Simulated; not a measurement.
All numbers below come from an electronic-structure code, DFT PBE, scalar-relativistic, plane waves, PAW. All cells share a 420 eV cutoff and Γ-centred k meshes spaced about 0.3 Å⁻¹ or finer (0.25 for metals, 2π included). No spin polarisation.

Relaxed structures of SnBiO₂, with energies over the first row. Coordination counts O atoms around Bi and Sn (those within 1.25 times the shortest such distance or 1.15 times the sum of covalent radii; a plus sign parts nearer from farther groups; the shortest distance is added where it is long for a bond).

| # | form | sites | V (Å³/atom) | coordination | ΔE (meV/atom) |
| --- | --- | --- | --- | --- | --- |
| 1 | R-3m | Sn 3b; Bi 3a; O 6c | 22.4 | Sn 6, Bi 2 from 3.9 Å | 0 |
| 2 | P2_1/m | Sn 2e; Bi 2e; O 2e, 2e | 19.4 | Sn 4, Bi 1+3 | 4 |
| 3 | P6_3/mmc | Sn 2a; Bi 2c; O 4f | 18.4 | Sn 6, Bi 2 | 24 |
| 4 | P4/nmm | Sn 2c; Bi 2c; O 2b, 2a | 18.4 | Sn 4, Bi 4 | 72 |
| 5 | P4mm | Sn 1a; Bi 1b; O 2c | 18.3 | Sn 4, Bi 4 | 77 |

A further structure, relaxed alike:

```yaml
crystal:
  lattice:
    - [3.30626, 0.00000, 0.00000]
    - [-1.65313, 2.86330, 0.00000]
    - [0.00000, 0.00000, 16.75114]
  atoms:
    - { symbol: Sn, position: [0.00000, 0.00000, 0.15921] }
    - { symbol: Sn, position: [0.00000, 0.00000, 0.84079] }
    - { symbol: Bi, position: [0.33333, 0.66667, 0.41493] }
    - { symbol: Bi, position: [0.66667, 0.33333, 0.58507] }
    - { symbol: O, position: [0.66667, 0.33333, 0.22013] }
    - { symbol: O, position: [0.33333, 0.66667, 0.10161] }
    - { symbol: O, position: [0.33333, 0.66667, 0.77987] }
    - { symbol: O, position: [0.66667, 0.33333, 0.89839] }
```

Q: Place it among the others.

A: It is the lowest, 52 meV/atom below row 1, with space group P-3m1 (No. 164) and 19.8 Å³/atom. Counting O atoms around Bi and Sn, this cell has Sn 6, Bi 3 from 3.8 Å and row 1 has Sn 6, Bi 2 from 3.9 Å. Sn is surrounded by 6 O at 2.14–2.16 Å; around Bi lie 9 Bi at 3.31–3.43 Å and 3 O at 3.78 Å; O on its first site has 3 Sn at 2.16 Å, 3 O at 2.75 Å, 6 O at 3.31 Å and 3 Bi at 3.78 Å; around O on its second site lie 3 Sn at 2.14 Å.

For metals, differences of a few meV/atom aren't resolved. Weakly bound directions are ill-defined at this level, which has no dispersion term (P-3m1, R-3m), and this can change margins and order among such cells. These runs have no spin–orbit coupling, which can matter for Bi. In R-3m, P4mm an odd number of electrons in the primitive cell allows no gap without spin; a larger cell or a magnetic state could open one. With atoms moved at random, the further cell (by 41 meV/atom) fell into a lower structure and row 1 and row 2 came back. Row 3, row 4 and row 5 had no clear such test and can be saddle points. Some candidate types were left out of the draw beforehand, so a known form may be missing.

Wall-clock times, where recorded: PBE cell relaxation (6 runs, 4 to 8 atoms), 51 s to 2.9 min each on one thread; PBE phonon run, 9.9 min on 3 threads. They ran on Intel Xeon 6975P-C (Granite Rapids). Launch command of the longest: `dft run input.yaml --threads 3 --pin off --max-ram 7680MiB --backend cpu --events-out ev --progress --plain --runs-dir out`. Each time covers all that its run computed. The hosts were shared with other jobs. The program was a development build.
